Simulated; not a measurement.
Computed with an electronic-structure code, DFT PBE, scalar-relativistic, plane waves, PAW. All cells share a 420 eV cutoff and Γ-centred k meshes spaced about 0.3 Å⁻¹ or finer (0.25 for metals, 2π included). Collinear spin where magnetic atoms keep a moment.

All energies are static (0 K, no zero-point motion).

Two forms of VGa2N2 were relaxed alike.

A. (no moments)

```xyz
5
Lattice="2.6258 0.0000 0.0000 0.0000 2.6258 0.0000 0.0000 0.0000 9.0778" Properties=species:S:1:pos:R:3 pbc="T T T"
V     0.0000    0.0000    0.0000
Ga    1.3129    1.3129    6.0211
Ga    1.3129    1.3129    3.0567
N     1.3129    1.3129    1.0786
N     1.3129    1.3129    7.9992
```

B. (ferromagnetic moments up to 0.7 μB)

```xyz
5
Lattice="2.9295 0.0000 0.0000 -1.4647 2.5370 0.0000 0.0000 0.0000 8.4129" Properties=species:S:1:pos:R:3 pbc="T T T"
V     0.0000    0.0000    0.0000
Ga    0.0000    1.6913    5.7383
Ga    1.4647    0.8457    2.6746
N     0.0000    1.6913    1.1693
N     1.4647    0.8457    7.2436
```

Problem. Which is lower in energy, and by how much?

Solution. B is lower, by 238 meV/atom. A has space group P4/mmm (No. 123), 12.5 Å³/atom and no gap on its mesh; B has space group P-3m1 (No. 164), 12.5 Å³/atom and no gap. Counting N atoms around Ga and V (those within 1.25 times the shortest such distance or 1.15 times the sum of covalent radii, 1.27 where that leaves under three), A has V 8, Ga 1 and B has V 6, Ga 3. Their magnetic states differ too, which can make part of the margin. In A, around V lie 8 N at 2.15 Å and 4 V at 2.63 Å; around Ga lies 1 N at 1.98 Å; around N lie 1 Ga at 1.98 Å, 4 V at 2.15 Å and 1 N at 2.16 Å. In B, V has 6 N at 2.06 Å; around Ga lie 3 N at 2.26 Å; N is surrounded by 3 V at 2.06 Å and 3 Ga at 2.26 Å. Both come from trial cells of a structure search.

Weakly bound directions are ill-defined at this level, which has no dispersion term (P-3m1), and this can change margins and order among such cells. Trial moments fell under 0.15 μB along the way in P4/mmm; another start might hold them. B has imaginary phonons (to 48i cm⁻¹ on its k mesh, which matters in a metal), so it may be a saddle point. Other cells relaxed within their symmetry can be saddle points.

Wall time of the runs, where recorded: PBE cell relaxation (3 runs, 5 atoms), 38 s to 1.9 min each on one thread; PBE phonon run, 6.8 min on 3 threads. They ran on Intel Xeon 6975P-C (Granite Rapids). Launch command of the longest: `dft run input.yaml --threads 3 --pin off --max-ram 7680MiB --backend cpu --events-out ev --progress --plain --runs-dir out`. The times give a sense of scale, and aren't a controlled comparison. The hosts were shared, so the times are rough. The program was a development build.
